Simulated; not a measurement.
# Cs2O: the cost of one run

Computed with an electronic-structure code (DFT, PBE, plane-wave PAW, default files, scalar-relativistic, as far as a step names no other, unless a step's input says otherwise).

### Step 1. Starting point

The structure is trigonal, space group R-3m (No. 166). The conventional cell has a = 4.256 Å, b = 4.256 Å, c = 18.990 Å, α = 90.00°, β = 90.00°, γ = 120.00°. Cs (site symmetry 3m) has 3 O at 2.86 Å as nearest neighbours. Around O (site symmetry -3m) lie 6 Cs at 2.86 Å.

Structure file:

```cif
data_structure
_symmetry_space_group_name_H-M 'P 1'
_symmetry_Int_Tables_number 1
_cell_length_a 6.7902
_cell_length_b 6.7902
_cell_length_c 6.7902
_cell_angle_alpha 36.528
_cell_angle_beta 36.528
_cell_angle_gamma 36.528
_cell_volume 99.30
loop_
_atom_site_label
_atom_site_type_symbol
_atom_site_fract_x
_atom_site_fract_y
_atom_site_fract_z
_atom_site_occupancy
Cs1 Cs 0.25579 0.25579 0.25579 1
Cs2 Cs 0.74421 0.74421 0.74421 1
O1 O 0.00000 0.00000 0.00000 1
```

The earlier run gave: gap on the mesh 1.21 eV, largest force 0.000 eV/Å, pressure 0.9 GPa.

Site by site (atoms counted from 1):

```tsv
site	atoms	first shell	V_zz (10²¹ V/m²)	η	C_Q (MHz)
Cs	1, 2	3 O at 2.86 Å	7.04	0.00	-0.584 (¹³³Cs)
O	3	6 Cs at 2.86 Å	0.29	0.00	-0.181 (¹⁷O)
```

C_Q = eQV_zz/h, which is 24.18 MHz for Q = 1 b and V_zz = 10²¹ V/m²; η = (V_xx − V_yy)/V_zz. Quadrupole moments are those of Pyykkö's year-2017 table.

### Step 2. Trying other settings (basis.ecutrho_ratio = 6, basis.ecutwfc = 200 eV)

input.yaml

```yaml
crystal:
  lattice:
    - [2.1279991083, 1.228600858, 6.33]
    - [-2.1279991083, 1.228600858, 6.33]
    - [0.0, -2.457201716, 6.33]
  atoms:
    - { symbol: Cs, position: [0.255787671, 0.255787671, 0.255787671] }
    - { symbol: Cs, position: [0.744212329, 0.744212329, 0.744212329] }
    - { symbol: O, position: [0.0, 0.0, 0.0] }
kpoints:
  mp_grid: { grid: [5, 5, 5] }
scf:
  occupations: { method: fermi_dirac, width: 0.02 }
hamiltonian:
  xc: pbe
  pseudopotentials: { kind: paw }
output:
  forces: true
  stress: true
  populations: true
  efg:
    quadrupole_moments_barn: { Cs: -0.00343, O: -0.02558 }
    contact_densities: true
basis:
  ecutrho_ratio: 6
  ecutwfc: "200 eV"
```

Run with:

```sh
> dft run input.yaml --threads 1 --pin off --max-ram 2560MiB --backend cpu --events-out ev --progress --plain --runs-dir out
```

**Question.** How long does this run take on 1 thread of Intel Xeon Platinum 8488C (Sapphire Rapids), shared host, and how much memory does it need?

About 4.4 s, with a peak of 0.38 GiB.
